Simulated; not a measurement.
**ScTaN₂: rattling a relaxed structure**

The cell was found from a structure generator's guess, not taken from experiment.

Computed with DFT PBE, scalar-relativistic, plane waves, PAW. Settings: cutoff 420 eV, Γ-centred mesh 12×12×12 on the computed 4-atom cell, Gaussian smearing of 0.10 eV; no spin polarisation.

The cell below (4 atoms, space group R-3m (No. 166)) is relaxed within its symmetry.

```xyz
4
Lattice="1.5634 0.9026 5.1722 -1.5634 0.9026 5.1722 0.0000 -1.8052 5.1722" Properties=species:S:1:pos:R:3 pbc="T T T"
Sc    0.0000    0.0000    7.7582
Ta    0.0000    0.0000    0.0000
N     0.0000    0.0000    3.9083
N     0.0000    0.0000   11.6082
```

For the test a repeat of it with 8 atoms (edges 3.13, 5.42, 5.48 Å) was strained at random (σ = 1.5 % a component), the atoms were moved at random (σ = 0.05 Å), and all was relaxed again on a coarse 8×4×8 mesh (in the run’s order of axes) with 0.20 eV smearing, with no symmetry imposed.

Spin–orbit coupling, which can matter for Ta, is left out.

Task: Does it come back?

Result: It returns, within 1 meV/atom of the unmoved cell on that mesh and with the same symmetry when read at 0.1 Å. So it is stable against the distortions that fit this cell and that this random move excites. Modes that don't fit the cell aren't tested.

Wall time of the runs, where recorded: PBE single point (8 atoms), 11 s; PBE cell relaxation (2 runs, 4 to 8 atoms), 31 s to 5 min each. They ran on one thread of Arm Neoverse V2. Launch command: `dft run input.yaml --threads 1 --pin off --max-ram 2560MiB --backend cpu --events-out ev --progress --plain --runs-dir out`. This isn't a like-for-like benchmark. The hosts were shared with other jobs. The program was a development build.
